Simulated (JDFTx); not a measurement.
# MoP (Fm-3m) in JDFTx: a series of runs

The runs below take MoP through band structure, with LDA, PBEsol.

All numbers are computed with JDFTx 1.7.0 (patched build); they aren't measurements. Logs are shortened: lines on timing, memory, paths and dates and some standing lists are left out, and cuts for length are marked. The log counts tension as positive stress, the text compression.

### 1 The structure

Symmetry: Fm-3m, No. 225, cubic system. Conventional cell: a = 5.305 Å, b = 5.305 Å, c = 5.305 Å, α = 90.00°, β = 90.00°, γ = 90.00°. Around Mo (site symmetry m-3m) lie 6 P at 2.65 Å. Around P (site symmetry m-3m) lie 6 Mo at 2.65 Å.

The cell was built by a generator and needn't be a form met in nature.

### 2 Band structure, LDA

bands.in

```
lattice \
    0.0000000000     2.6526591200     2.6526591200 \
    2.6526591200     0.0000000000     2.6526591200 \
    2.6526591200     2.6526591200     0.0000000000
latt-scale 1.889726124626 1.889726124626 1.889726124626
coords-type Lattice
ion Mo     0.5000000000     0.5000000000     0.5000000000 1
ion P      0.0000000000     0.0000000000     0.0000000000 1

ion-species pseudo/Mo.upf
ion-species pseudo/P.upf
elec-cutoff 40 320
elec-ex-corr lda-PW
elec-smearing Fermi 0.0018374661
elec-n-bands 15
electronic-minimize nIterations 30 energyDiffThreshold 1e-06
davidson-band-ratio 1.3
forces-output-coords Cartesian
include path.kpoints
symmetries none
fix-electron-density run.$VAR

dump-name bands.$VAR
dump End Ecomponents EigStats BandEigs Kpoints Forces
```

path.kpoints

```
kpoint +0.0000000000 +0.0000000000 +0.0000000000 0.020000000000
kpoint +0.0714285714 +0.0000000000 +0.0714285714 0.020000000000
kpoint +0.1428571429 +0.0000000000 +0.1428571429 0.020000000000
kpoint +0.2142857143 +0.0000000000 +0.2142857143 0.020000000000
kpoint +0.2857142857 +0.0000000000 +0.2857142857 0.020000000000
kpoint +0.3571428571 +0.0000000000 +0.3571428571 0.020000000000
kpoint +0.4285714286 +0.0000000000 +0.4285714286 0.020000000000
kpoint +0.5000000000 +0.0000000000 +0.5000000000 0.020000000000
kpoint +0.5000000000 +0.0833333333 +0.5833333333 0.020000000000
kpoint +0.5000000000 +0.1666666667 +0.6666666667 0.020000000000
kpoint +0.5000000000 +0.2500000000 +0.7500000000 0.020000000000
kpoint +0.4375000000 +0.3125000000 +0.7500000000 0.020000000000
kpoint +0.3750000000 +0.3750000000 +0.7500000000 0.020000000000
kpoint +0.3281250000 +0.3281250000 +0.6562500000 0.020000000000
kpoint +0.2812500000 +0.2812500000 +0.5625000000 0.020000000000
kpoint +0.2343750000 +0.2343750000 +0.4687500000 0.020000000000
kpoint +0.1875000000 +0.1875000000 +0.3750000000 0.020000000000
kpoint +0.1406250000 +0.1406250000 +0.2812500000 0.020000000000
kpoint +0.0937500000 +0.0937500000 +0.1875000000 0.020000000000
kpoint +0.0468750000 +0.0468750000 +0.0937500000 0.020000000000
kpoint +0.0000000000 +0.0000000000 +0.0000000000 0.020000000000
kpoint +0.0833333333 +0.0833333333 +0.0833333333 0.020000000000
kpoint +0.1666666667 +0.1666666667 +0.1666666667 0.020000000000
kpoint +0.2500000000 +0.2500000000 +0.2500000000 0.020000000000
kpoint +0.3333333333 +0.3333333333 +0.3333333333 0.020000000000
kpoint +0.4166666667 +0.4166666667 +0.4166666667 0.020000000000
kpoint +0.5000000000 +0.5000000000 +0.5000000000 0.020000000000
kpoint +0.5250000000 +0.4500000000 +0.5250000000 0.020000000000
kpoint +0.5500000000 +0.4000000000 +0.5500000000 0.020000000000
kpoint +0.5750000000 +0.3500000000 +0.5750000000 0.020000000000
kpoint +0.6000000000 +0.3000000000 +0.6000000000 0.020000000000
kpoint +0.6250000000 +0.2500000000 +0.6250000000 0.020000000000
kpoint +0.5625000000 +0.2500000000 +0.6875000000 0.020000000000
kpoint +0.5000000000 +0.2500000000 +0.7500000000 0.020000000000
kpoint +0.5000000000 +0.2916666667 +0.7083333333 0.020000000000
kpoint +0.5000000000 +0.3333333333 +0.6666666667 0.020000000000
kpoint +0.5000000000 +0.3750000000 +0.6250000000 0.020000000000
kpoint +0.5000000000 +0.4166666667 +0.5833333333 0.020000000000
kpoint +0.5000000000 +0.4583333333 +0.5416666667 0.020000000000
kpoint +0.5000000000 +0.5000000000 +0.5000000000 0.020000000000
kpoint +0.4791666667 +0.4791666667 +0.5416666667 0.020000000000
kpoint +0.4583333333 +0.4583333333 +0.5833333333 0.020000000000
kpoint +0.4375000000 +0.4375000000 +0.6250000000 0.020000000000
kpoint +0.4166666667 +0.4166666667 +0.6666666667 0.020000000000
kpoint +0.3958333333 +0.3958333333 +0.7083333333 0.020000000000
kpoint +0.3750000000 +0.3750000000 +0.7500000000 0.020000000000
kpoint +0.6250000000 +0.2500000000 +0.6250000000 0.020000000000
kpoint +0.5833333333 +0.1666666667 +0.5833333333 0.020000000000
kpoint +0.5416666667 +0.0833333333 +0.5416666667 0.020000000000
kpoint +0.5000000000 +0.0000000000 +0.5000000000 0.020000000000
```

Potentials or basis: SG15-PBE-1.2 with smoothed tails.

The run is started by

```sh
$ jdftx -c 1 -i bands.in -o bands.out
```

The log of the run:

```text
*************** JDFTx 1.7.0 (patched build) ***************

Input parsed successfully to the following command list (including defaults):
[... the input with its defaults ...]

---------- Initializing the Grid ----------
R =
[            0       5.0128       5.0128  ]
[       5.0128            0       5.0128  ]
[       5.0128       5.0128            0  ]
unit cell volume = 251.925
G =
[  -0.626714   0.626714   0.626714  ]
[   0.626714  -0.626714   0.626714  ]
[   0.626714   0.626714  -0.626714  ]
Minimum fftbox size, Smin = [  60  60  60  ]
Chosen fftbox size, S = [  60  60  60  ]

---------- Initializing tighter grid for wavefunction operations ----------
R =
[            0       5.0128       5.0128  ]
[       5.0128            0       5.0128  ]
[       5.0128       5.0128            0  ]
unit cell volume = 251.925
G =
[  -0.626714   0.626714   0.626714  ]
[   0.626714  -0.626714   0.626714  ]
[   0.626714   0.626714  -0.626714  ]
Minimum fftbox size, Smin = [  44  44  44  ]
Chosen fftbox size, S = [  48  48  48  ]

---------- Exchange Correlation functional ----------
Initalized Slater LDA exchange.
Initalized Perdew-Wang LDA correlation.

---------- Setting up pseudopotentials ----------
Width of ionic core gaussian charges (only for fluid interactions / plotting) set to 0

Reading pseudopotential file 'pseudo/Mo.upf':
  'Mo' pseudopotential, 'PBE' functional
  WARNING: this pseudopotential is for another kind of functional than that of the calculation, 'lda-PW'.
  Generated using ONCVPSP code by D. R. Hamann
  14 valence electrons, 0 orbitals, 6 projectors, 602 radial grid points, with lMax = 2
  Core radius for overlap checks: 2.33 bohrs.

Reading pseudopotential file 'pseudo/P.upf':
  'P' pseudopotential, 'PBE' functional
  WARNING: this pseudopotential is for another kind of functional than that of the calculation, 'lda-PW'.
  Generated using ONCVPSP code by D. R. Hamann
  5 valence electrons, 0 orbitals, 4 projectors, 602 radial grid points, with lMax = 1
  Core radius for overlap checks: 1.79 bohrs.

Initialized 2 species with 2 total atoms.

Folded 50 k-points by 1x1x1 to 50 k-points.

---------- Setting up k-points, bands, fillings ----------
No reducable k-points.
Computing the number of bands and number of electrons
Calculating initial fillings.
nElectrons:  19.000000   nBands: 15   nStates: 50

----- Setting up reduced wavefunction bases (one per k-point) -----
average nbasis = 3046.240 , ideal nbasis = 3044.072

---------- Setting up ewald sum ----------
Optimum gaussian width for ewald sums = 2.276727 bohr.
Real space sum over 1331 unit cells with max indices [  5  5  5  ]
Reciprocal space sum over 2197 terms with max indices [  6  6  6  ]

---------- Allocating electronic variables ----------
Reading n from file 'run.n' ... done
Initializing wave functions:  (No orbitals for LCAO)  bandwidth-limited random numbers

----------- Band structure minimization -------------
Minimization will be done independently for each quantum number.

---- Minimization of quantum number:     0  [ +0.0000000 +0.0000000 +0.0000000 ]  0.040000000 ----
BandDavidson: Iter:   0  Eband: +0.268870233916085
BandDavidson: Iter:   1  Eband: +0.075766475808379  dEband: -1.931038e-01
BandDavidson: Iter:   2  Eband: +0.031449107252136  dEband: -4.431737e-02
BandDavidson: Iter:   3  Eband: +0.023073279763369  dEband: -8.375827e-03
[... 782 lines of inner loops ...]
BandDavidson: Iter:  12  Eband: +0.018311713780090  dEband: -1.117859e-06
BandDavidson: Iter:  13  Eband: +0.018311292685965  dEband: -4.210941e-07
BandDavidson: Converged (dEband<1.000000e-06)
	FillingsUpdate:  mu: +0.457977128  nElectrons: 19.000000
WARNING: these k-points are no uniform mesh, so that mu and the fillings of partly filled bands are only those of these points: take mu from the calculation that made the density or potential.

Dumping 'bands.eigStats' ...
	eMin: -1.799493 at state 20 ( [ +0.000000 +0.000000 +0.000000 ] spin 0 )
	HOMO: +0.456130 at state 36 ( [ +0.500000 +0.375000 -0.375000 ] spin 0 )
	mu  : +0.457977
	LUMO: +0.457995 at state 23 ( [ +0.250000 +0.250000 +0.250000 ] spin 0 )
	eMax: +0.801796 at state 7 ( [ +0.500000 +0.000000 +0.500000 ] spin 0 )
	HOMO-LUMO gap: +0.001865
	Optical gap  : +0.003936 at state 34 ( [ +0.500000 +0.291667 -0.291667 ] spin 0 )
Done!
[note: mu, HOMO and LUMO in a band run belong to the points of the path alone and aren't those of the crystal]
```

Run time: 56 s. Hardware: 1 thread of Arm Neoverse V1, shared host; peak memory 0.09 GiB.

What came out:

```yaml
Band_gap_along_the_path: none (metal or under the smearing width)
```

Levels at the corners of the path, in eV from the Fermi level:
```csv
point,band 8,band 9,band 10,band 11,band 12,band 13
Γ,-1.72,-1.45,-1.45,-0.17,-0.17,-0.17
X,-1.87,-1.87,-0.70,0.47,0.47,1.44
W,-4.16,0.03,0.03,0.47,0.61,1.24
K,-3.30,-1.14,0.17,0.77,1.21,1.78
Γ,-1.72,-1.45,-1.45,-0.17,-0.17,-0.17
L,-4.10,-0.01,-0.01,0.75,3.43,5.25
U,-3.30,-1.14,0.17,0.77,1.21,1.78
W,-4.16,0.03,0.03,0.47,0.61,1.24
L,-4.10,-0.01,-0.01,0.75,3.43,5.25
K,-3.30,-1.14,0.17,0.77,1.21,1.78
U,-3.30,-1.14,0.17,0.77,1.21,1.78
X,-1.87,-1.87,-0.70,0.47,0.47,1.44
```

Caveat: the k mesh is coarse (spacing up to 0.51 Å⁻¹), so the values aren't converged.

### 3 Band structure, PBEsol

Changes to bands.in since step 2:

```diff
@@ -12,3 +12,3 @@
 elec-cutoff 40 320
-elec-ex-corr lda-PW
+elec-ex-corr gga-PBEsol
 elec-smearing Fermi 0.0018374661
```

path.kpoints is that of step 2.

Potentials or basis: SG15-PBE-1.2 with smoothed tails.

The run is started by

```sh
$ jdftx -c 1 -i bands.in -o bands.out
```

Wall time 56 s (1 thread of Arm Neoverse V1, shared host); peak memory 0.09 GiB.

It converged, with:

| Item | Value |
| --- | --- |
| Band gap along the path | none (metal or under the smearing width) |

Levels at the corners of the path, in eV from the Fermi level:
| point | band 6 | band 7 | band 8 | band 9 | band 10 | band 11 | band 12 | band 13 |
| --- | --- | --- | --- | --- | --- | --- | --- | --- |
| Γ | -1.71 | -1.71 | -1.71 | -1.44 | -1.44 | -0.18 | -0.18 | -0.18 |
| X | -4.57 | -3.11 | -1.89 | -1.89 | -0.69 | 0.47 | 0.47 | 1.46 |
| W | -4.25 | -4.25 | -4.16 | 0.03 | 0.03 | 0.47 | 0.64 | 1.22 |
| K | -4.59 | -4.44 | -3.30 | -1.14 | 0.17 | 0.76 | 1.21 | 1.77 |
| Γ | -1.71 | -1.71 | -1.71 | -1.44 | -1.44 | -0.18 | -0.18 | -0.18 |
| L | -6.34 | -4.09 | -4.09 | -0.01 | -0.01 | 0.76 | 3.40 | 5.21 |
| U | -4.59 | -4.44 | -3.30 | -1.14 | 0.17 | 0.76 | 1.21 | 1.77 |
| W | -4.25 | -4.25 | -4.16 | 0.03 | 0.03 | 0.47 | 0.64 | 1.22 |
| L | -6.34 | -4.09 | -4.09 | -0.01 | -0.01 | 0.76 | 3.40 | 5.21 |
| K | -4.59 | -4.44 | -3.30 | -1.14 | 0.17 | 0.76 | 1.21 | 1.77 |
| U | -4.59 | -4.44 | -3.30 | -1.14 | 0.17 | 0.76 | 1.21 | 1.77 |
| X | -4.57 | -3.11 | -1.89 | -1.89 | -0.69 | 0.47 | 0.47 | 1.46 |

Caveat: the k mesh is coarse (spacing up to 0.51 Å⁻¹), so the values aren't converged.
